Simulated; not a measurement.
Theory: DFT PBE, scalar-relativistic, plane waves, PAW. All cells share a 420 eV cutoff and Γ-centred k meshes spaced at most about 0.3 Å⁻¹ (about 0.25 or finer for metals, 2π included). No spin polarisation.

These are static total energies at zero pressure.

**Question.** Order these relaxed structures of GeP5 by energy, lowest first, with the energy over the lowest of them.
A.

```
CELL_PARAMETERS angstrom
4.89723 0.00000 0.00000
-2.44861 4.24112 0.00000
0.00000 0.00000 4.74306
ATOMIC_POSITIONS crystal
Ge 0.00000 0.00000 0.00000
P 0.33333 0.66667 0.00000
P 0.66667 0.33333 0.00000
P 0.50000 0.00000 0.50000
P 0.50000 0.50000 0.50000
P 0.00000 0.50000 0.50000
```

B.

```
CELL_PARAMETERS angstrom
-2.37278 2.37278 4.84509
2.37278 -2.37278 4.84509
2.37278 2.37278 -4.84509
ATOMIC_POSITIONS crystal
Ge 0.00000 0.00000 0.00000
P 0.35863 0.85863 0.50000
P 0.85863 0.35863 0.50000
P 0.64137 0.14137 0.50000
P 0.14137 0.64137 0.50000
P 0.50000 0.50000 0.00000
```

C.

```
CELL_PARAMETERS angstrom
6.68123 0.00000 0.00000
0.00000 6.68123 0.00000
0.00000 0.00000 4.94128
ATOMIC_POSITIONS crystal
Ge 0.00000 0.00000 0.00000
P 0.00000 0.00000 0.50000
P 0.34822 0.00000 0.50000
P 0.65178 0.00000 0.50000
P 0.00000 0.34822 0.50000
P 0.00000 0.65178 0.50000
```

D.

```
CELL_PARAMETERS angstrom
6.14116 0.00000 0.00000
-3.07058 5.31840 0.00000
0.00000 0.00000 3.19610
ATOMIC_POSITIONS crystal
Ge 0.00000 0.00000 0.00000
P 0.50000 0.00000 0.00000
P 0.00000 0.50000 0.00000
P 0.50000 0.50000 0.00000
P 0.33333 0.66667 0.50000
P 0.66667 0.33333 0.50000
```

**Answer.** D (0 meV/atom), B (99 meV/atom), A (274 meV/atom), C (548 meV/atom). Forms: D P6/mmm; B I4/mmm; A P6/mmm; C P4/mmm. Counting P atoms around Ge (those within 1.25 times the shortest such distance or 1.15 times the sum of covalent radii, 1.27 where that leaves under three; a plus sign parts nearer from farther groups; the shortest distance is added where it exceeds 1.18 times the sum of covalent radii): D has Ge 6 from 3.1 Å; B has Ge 8+4 from 2.7 Å; A has Ge 6+12 from 2.8 Å; C has Ge 2. D holds P–P bonds in all directions (shortest 2.39 Å); B holds P–P pairs (shortest 2.11 Å); A holds P–P nets (shortest 2.45 Å); C holds P–P nets (shortest 2.03 Å). All come from invented guesses. Even the lowest of the cells shown lies +0.43 eV/atom against the elements.

Weakly bound directions are ill-defined at this level, which has no dispersion term (P6/mmm at 16.4 Å³/atom), and this can change margins and order among such cells. In P6/mmm at 17.4 Å³/atom, I4/mmm, P6/mmm at 16.4 Å³/atom, P4/mmm an odd number of electrons in the primitive cell allows no gap without spin; a larger cell or a magnetic state could open one. Cells relaxed within their symmetry can be saddle points. Some structure types and database cells were kept out of the candidates from the start, so a known form may be missing.
